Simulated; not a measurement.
The calculation used DFT PBE, scalar-relativistic, plane waves, PAW. All cells share a 420 eV cutoff and Γ-centred k meshes spaced about 0.3 Å⁻¹ or finer (0.25 for metals, 2π included). No spin polarisation.

Relaxed structures of Y₂AlGe₄, with energies over the first row. Coordination counts Ge atoms around Al and Y (those within 1.25 times the shortest such distance or 1.15 times the sum of covalent radii; a plus sign parts nearer from farther groups; the shortest distance is added where it is long for a bond).

```csv
#,form,sites,V (Å³/atom),coordination,ΔE (meV/atom)
1,P4/mmm,Y 2e; Al 1b; Ge 4j,22.2,"Y 8, Al 8 from 2.9 Å",0
2,P-4m2,"Y 2g; Al 1b; Ge 2g, 1c, 1d",22.1,"Y 8, Al 4",35
```

A further structure, relaxed alike:

```yaml
crystal:
  lattice:
    - [5.90960, 0.00000, 0.00000]
    - [-2.95480, 5.11787, 0.00000]
    - [0.00000, 0.00000, 4.97920]
  atoms:
    - { symbol: Y, position: [0.33333, 0.66667, 0.00000] }
    - { symbol: Y, position: [0.66667, 0.33333, 0.00000] }
    - { symbol: Al, position: [0.00000, 0.00000, 0.50000] }
    - { symbol: Ge, position: [0.50000, 0.00000, 0.50000] }
    - { symbol: Ge, position: [0.00000, 0.50000, 0.50000] }
    - { symbol: Ge, position: [0.50000, 0.50000, 0.50000] }
    - { symbol: Ge, position: [0.00000, 0.00000, 0.00000] }
```

Problem. Place it among the others.

Solution. It is the highest, 146 meV/atom above row 1, with space group P6/mmm (No. 191) and 21.5 Å³/atom. Counting Ge atoms around Al and Y, this cell has Y 6+3, Al 2+6 and row 1 has Y 8, Al 8 from 2.9 Å. Around Y lie 6 Ge at 3.02 Å, 3 Ge at 3.41 Å and 3 Y at 3.41 Å; around Al lie 2 Ge at 2.49 Å and 6 Ge at 2.95 Å; Ge on a site of symmetry mmm has 2 Al at 2.95 Å, 4 Ge at 2.95 Å, 4 Y at 3.02 Å and 4 Ge at 3.86 Å; Ge on a site of symmetry 6/mmm is surrounded by 2 Al at 2.49 Å, 6 Y at 3.41 Å and 12 Ge at 3.86 Å.

Row 1 has imaginary phonons (to 35i cm⁻¹ on its k mesh, which matters in a metal), so it may be a saddle point. A kick in its own cell came back all the same. With atoms moved at random, row 2 came back. The further cell had no clear such test and can be a saddle point.

Wall time of the runs, where recorded: PBE cell relaxation (3 runs, 7 atoms), 39 s to 4.1 min each on one thread; PBE phonon run, 6.7 min on 3 threads. They ran on Arm Neoverse V2. Launch command of the longest: `dft run input.yaml --threads 3 --pin off --max-ram 7680MiB --backend cpu --events-out ev --progress --plain --runs-dir out`. This isn't a like-for-like benchmark. The hosts were shared, and the program was a development build.
